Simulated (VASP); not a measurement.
# Settings for CsCl: self-consistent run

CsCl, molecule in box, 2 atoms in the cell. AM05; PAW potentials Cl, Cs_sv (PBE set). VASP 6.6.1.

Wanted: energy within 1 meV/atom.

What the run is for: comparing ways to reach the ground state.

POSCAR:
```
CsCl
1.0
    9.0000000000      0.0000000000      0.0000000000
    0.0000000000      9.0000000000      0.0000000000
    0.0000000000      0.0000000000     12.0000000000
Cl Cs
1 1
Direct
    0.5014444400      0.5023333300      0.3817386700
    0.5014444400      0.5023333300      0.6239280000
```

## Way to the ground state

| Way to the ground state | Energy less reference (meV/atom) | Time (s) |
|---|---|---|
| all bands at once from scratch | 0.0 | 194 |
| PBE orbitals, then all bands at once (ALGO All, ISEARCH 1) (time of both runs) | 0.0 | 365 |
| plain run (ALGO Normal) | crashed | 317 |
| PBE orbitals, then ALGO Normal | crashed | 261 |
| ALGO Fast | no result | 483 |
| PBE orbitals, then damped steps (TIME 0.2) (time of both runs) | 0.0 | 306 |

VASP's message at the runs that stop: EDDAV: Call to ZHEGV failed. Returncode = 16 2 16.

VASP's message at the runs that stop: ERROR FEXCP: supplied Exchange-correletion table is too small, maximal index : 3852.

## Question

For each series: keep the first row unless others stay within half of the tolerance and take at least 30 % less time, and then take the fastest.

## Answer

- Way to the ground state: all bands at once from scratch

## The input

INCAR:
```
ALGO = All ; EDIFF = 1E-6
EFERMI = MIDGAP ; ENCUT = 400
GGA = AM ; GGA_COMPAT = F
ISEARCH = 1 ; ISIF = 0
ISMEAR = 0 ; LASPH = T
LCHARG = F ; LREAL = F
LWAVE = F ; NELM = 100
NELMDL = -8 ; PREC = Accurate
SIGMA = 0.03
```

KPOINTS:
```
k-points
0
Gamma
  1 1 1
```

Commands:
```
cat potpaw_PBE.64/Cl/POTCAR potpaw_PBE.64/Cs_sv/POTCAR > POTCAR
mpirun -np 1 vasp_gam > vasp.out
```

The chosen input took VASP 6.6.1 194 s on 1 core (Intel Xeon Platinum 8488C (Sapphire Rapids)), a shared host.
